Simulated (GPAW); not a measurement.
## TePd in GPAW: convergence with bands over the usual count

Input of the first run (bands over the usual count 0.72); the others differ in this setting and in those tied to it:

File run.py:

```python
from ase.dft.bandgap import bandgap
from ase.io import read, write
from ase.units import GPa
from gpaw import GPAW, PW

atoms = read('TePd.xyz')

calc = GPAW(mode=PW(600),
            xc='PBE',
            kpts={'size': (7, 7, 7), 'gamma': True},
            occupations={'name': 'fermi-dirac', 'width': 0.05},
            nbands=16,
            convergence={'density': 1e-05, 'energy': 1e-05},
            maxiter=100,
            txt='gpaw.txt')
atoms.calc = calc
energy = atoms.get_potential_energy()
forces = atoms.get_forces()
stress = atoms.get_stress()
calc.write('gs.gpw')
write('result.traj', atoms)
print(f'Energy: {energy:.6f} eV')
print('Forces (eV/A):')
print(forces.round(4))
print('Stress (GPa):', (stress / GPa).round(3))
print('Fermi level:', round(calc.get_fermi_level(), 4), 'eV')
print(f'Gap: {bandgap(calc)[0]:.4f} eV, direct: {bandgap(calc, direct=True)[0]:.4f} eV')
```

File TePd.xyz:

```xyz
2
Lattice="3.6310931200 0.0000000000 0.0000000000 0.0000000000 3.6310931200 0.0000000000 0.0000000000 0.0000000000 3.6310931200" Properties=species:S:1:pos:R:3 pbc="T T T"
Pd     0.0000000000      0.0000000000      0.0000000000
Te     1.8155465600      1.8155465600      1.8155465600
```

Potentials or basis: GPAW PAW data sets (gpaw-data 1.2.1), pw.

Launch:

```bash
$ OMP_NUM_THREADS=1 python run.py
```

Measurements of this composition are mostly on another form, of space group No. 194.

Hardware: 1 thread of Arm Neoverse V2, on a shared host.

| bands over the usual count | energy less the tightest run, at zero smearing (meV/atom) | SCF cycles | CPU time (s) | peak memory (GiB) |
| --- | --- | --- | --- | --- |
| 0.72 | 0.00 | 10 | 9.1 | 0.15 |
| 0.8 | 0.00 | 10 | 11 | 0.14 |
| 0.9 | 0.00 | 10 | 11 | 0.15 |
| 1 | 0.00 | 10 | 12 | 0.15 |
| 1.3 | 0.00 | 10 | 17 | 0.15 |
| 1.7 | 0.00 | 10 | 20 | 0.16 |
| 2.5 | 0.00 | 10 | 28 | 0.17 |

Against the tightest run, the energy stays within 1 meV/atom from 0.72 on. The tightest run that finished is the yardstick and may itself not be fully converged.

Spin-orbit coupling is left out, which matters for the levels of Te.
